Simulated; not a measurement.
**Structures of HgTe$_{2}$: which is lowest?**

Plane-wave DFT with scalar-relativistic PAW potentials, cutoff 420 eV, Γ-centred meshes chosen by cell and gap, Gaussian smearing with energies taken to zero width. Every cell was relaxed (cell and atoms) in a run of its own, within the symmetry of its start. Functional: PBE.

Relaxed structures (starts from databases or built by putting these elements on another compound's sites):
A. P4/nmm, 6 atoms in the computed cell, a = 4.907 Å, c = 9.000 Å; sites (symmetry × multiplicity) Hg 4mm × 2, Te -4m2 × 2 + 4mm × 2; start: built
B. C2/m, 3 atoms in the computed cell, a = 6.299 Å, b = 6.672 Å, c = 6.333 Å, β = 110.9°; sites (symmetry × multiplicity) Hg 2/m × 2, Te m × 4; start: built
C. Fm-3m, 3 atoms in the computed cell, a = 7.303 Å; sites (symmetry × multiplicity) Hg m-3m × 4, Te -43m × 8; start: built
D. R-3m, 3 atoms in the computed cell, a = 4.209 Å, c = 17.651 Å; sites (symmetry × multiplicity) Hg -3m × 3, Te 3m × 6; start: built

Rank them by energy. Could pressure change the order?

```csv
structure,group,E − E(lowest) (meV/atom),V (Å³/atom),gap on mesh (eV)
B,C2/m,0.0,41.44,0.00
A,P4/nmm,69,36.11,0.00
D,R-3m,88,30.08,0.00
C,Fm-3m,302,32.46,0.00
```

B is lowest, 69 meV/atom under A. D is denser by 11.35 Å³/atom, so pressure favours it: ΔE/ΔV, with ΔE in eV and 1 eV/Å³ = 160.2 GPa, gives about 1.2 GPa for equal enthalpy if both cells were rigid, a rough figure since the two compress differently. Other structures may lie lower than all of these, and vibrations aren't counted.

Spin-orbit coupling is left out, which matters for the bands of heavy elements.

Time and hardware: 4 timed runs behind this (PBE cell relaxation; inputs of 3 to 6 atoms) took 56 s to 3.5 min of wall time each, on 1 to 2 threads of Arm Neoverse V1 or Intel Xeon Platinum 8259CL (Skylake/Cascade Lake). Launch command of the longest: `dft run input.yaml --threads 1 --pin off --max-ram 2560MiB --backend cpu --events-out ev --progress --plain --runs-dir out`. The hosts were shared, so the times are rough. The program was a development build.
